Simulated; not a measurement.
# CdI2-type CaI₂

Level of theory: DFT, PBEsol, scalar-relativistic, no spin polarisation; plane waves to 420 eV with PAW datasets, 10×10×6 k-mesh; PAW files: the program's generated set soft_2.

```
Ca I
1.0
     4.43367    0.00000    0.00000
    -2.21683    3.83967    0.00000
     0.00000    0.00000    7.09177
Ca I
1 2
Direct
  0.00000 0.00000 0.00000
  0.33333 0.66667 0.24836
  0.66667 0.33333 0.75164
```

The start was a prototype's sites filled with these elements; the Crystallography Open Database holds the compound in this structure.

**Question.** What is the high-frequency dielectric tensor ε∞ (density-functional perturbation theory, local fields included)?

**Answer.** 
```
3.94 0.00 0.00
0.00 3.94 0.00
0.00 0.00 3.53
```

**Question.** What is the static dielectric tensor, the lattice's part included?

**Answer.** 
```
6.80 0.00 0.00
0.00 6.80 0.00
0.00 0.00 4.13
```

**Question.** Give the Born effective charges (a third of the trace, site by site).

**Answer.** Ca 2.13; I -1.06 e.

**Question.** List the optical modes at the zone centre without the LO–TO term, with degeneracy and infrared intensity.

**Answer.** 
| ω (cm⁻¹) | degeneracy | IR intensity ((D/Å)²/u) |
| --- | --- | --- |
| 69 | 2 | 0.00 |
| 90 | 1 | 0.00 |
| 157 | 2 | 7.97 |
| 207 | 1 | 1.48 |

The principal values of ε∞, 3.53, 3.94, give refractive indices of 1.88, 1.98 below the gap, so the crystal is birefringent.

The mean Born charge of Ca is 2.13 against a formal +2. The two nearly agree, as for rigid ions.

Semilocal functionals make the gap too small and so ε∞ somewhat too large. No spin–orbit coupling, a notable omission for heavy elements. The structure is built of weakly bound layers, and this functional has no dispersion term, so their spacing and all that hangs on it (volume, the soft elastic constants, low modes, dielectric constants) are poorly given.

The lattice adds far more to the dielectric response within the layers than across them, raising ε from 3.94 to 6.80 in-plane but only from 3.53 to 4.13 along the stacking axis. The in-plane polar mode at 157 cm⁻¹ is both softer and more intense than the out-of-plane one at 207 cm⁻¹, and a mode's static contribution grows with its oscillator strength and falls with the square of its frequency.

In both polar modes Ca moves against the iodine sublattice with the same reduced mass, so the difference in intensity, even per component of the degenerate pair, implies a markedly larger Born charge in-plane. The near-formal average of 2.13 therefore hides an anisotropy that rigid ions would not show. It probably reflects iodide polarisation and depolarising fields across the layers, which also lower the electronic response along the axis. The modes at 69 and 90 cm⁻¹ are infrared-silent because they are even under inversion: Ca stays at rest while the iodines move oppositely, leaving no net dipole.

Cost: the PBEsol phonon run behind this needed 2.4 min (wall time) on 4 threads of Arm Neoverse V1, with a peak memory of 2.2 GiB. Command: `dft run input.yaml --threads 4 --pin off --max-ram 8192MiB --backend cpu --events-out ev --progress --plain --runs-dir out`. The host was shared, and the program was a development build.
